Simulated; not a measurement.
Notes on Cs2Pd3S4

```yaml
crystal:
  lattice:
    - [-5.48874, 0.00000, 3.22956]
    - [5.48874, 0.00000, 3.22956]
    - [0.00000, 6.87356, 3.22956]
  atoms:
    - { symbol: Pd, position: [0.00000, 0.00000, 0.00000] }
    - { symbol: S, position: [0.71900, 0.04900, 0.23200] }
    - { symbol: S, position: [0.28100, 0.95100, 0.76800] }
    - { symbol: S, position: [0.95100, 0.28100, 0.76800] }
    - { symbol: S, position: [0.04900, 0.71900, 0.23200] }
    - { symbol: Pd, position: [0.00000, 0.50000, 0.00000] }
    - { symbol: Pd, position: [0.50000, 0.00000, 0.00000] }
    - { symbol: Cs, position: [0.65800, 0.65800, 0.68400] }
    - { symbol: Cs, position: [0.34200, 0.34200, 0.31600] }
```

Level: PBEsol, no spin polarisation; 420 eV; 5×5×5 Γ-centred mesh; fermi-dirac occupations (width 0.0191 eV); the program, fixed geometry.

Problem. What does the stress say?

Solution. The pressure is -5.7 GPa (compression positive), so with the atoms held at these fractions the cell would first shrink; the forces are large, so a full relaxation may end otherwise. The principal stresses -6.7, -5.5, -4.9 GPa differ, so its shape would change too.

Problem. Describe some of the short contacts.

Solution. Pd–S at 2.41 Å: least valence density 0.54 e/Å³ and ELF 0.39 there. Cs–S at 3.60 Å: least valence density 0.07 e/Å³ and ELF 0.06 there, a closed-shell (ionic or weak) contact. Cs–Pd at 3.85 Å: least valence density 0.05 e/Å³ and ELF 0.04 there. These are pseudo-fields; inside the PAW spheres they differ from the all-electron ones.

Problem. Is there a gap, and of what kind?

Solution. The gap is 1.04 eV, indirect (the least direct gap found is 1.18 eV).

Problem. Give the Bader charges.

Solution. Bader charges in e: Cs +0.79, Pd +0.20, S -0.55. In the mean Cs gives up most and S takes most.

Origin: a known structure type with other elements, at an estimated volume, so it need not be a known compound. Caveats: atoms or cell far from equilibrium.

The run behind this (9 atoms in its input) needed 2.6 min of wall time on one thread (processor not recorded). The program was a development build.
